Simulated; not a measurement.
AlBSb2 as one 8-atom ordering on the zincblende lattice, 8 atoms and 72 valence electrons in a cell of about 187 Å³, was run 6 times, each time on 4 threads of Arm Neoverse V1 (shared host).

| run | k mesh | irreducible k | cutoff (eV) | plane waves | bands | SCF iterations | wall time | peak host memory (GiB) |
| --- | --- | --- | --- | --- | --- | --- | --- | --- |
| relaxation, r2SCAN | 6×6×4 | 47 | 500 | 4761 | 44 | 34 | 110 s | 1.2 |
| bands, PBE | 6×6×4 | 47 | 420 | 3647 | 42 | 7 | 22 s | 0.75 |
| single point, r2SCAN | 6×6×4 | 47 | 500 | 4761 | 42 | 7 | ? | ? |
| single point, HSE06 | 4×4×2 | 14 | 420 | 3647 | 42 | 20 | 3.3 min | 2.9 |
| single point, PBE+SOC | 6×6×4 | 47 | 420 | 3647 | 84 | 9 | ? | ? |
| single point, PBE0 | 4×4×2 | 14 | 420 | 3647 | 42 | 24 | ? | ? |

(1) What time and memory did the runs marked ? need?

Answers

(1)

| run | wall time | peak host memory (GiB) |
| --- | --- | --- |
| single point, r2SCAN | 28 s | 1.2 |
| single point, PBE+SOC | 2.1 min | 2.2 |
| single point, PBE0 | 3.4 min | 2.9 |

Only the levels marked +SOC include spin-orbit coupling.

Small gaps with spin-orbit coupling can be splittings of inverted bands, not the fundamental gap; semilocal functionals often invert bands that the real crystal keeps in order.
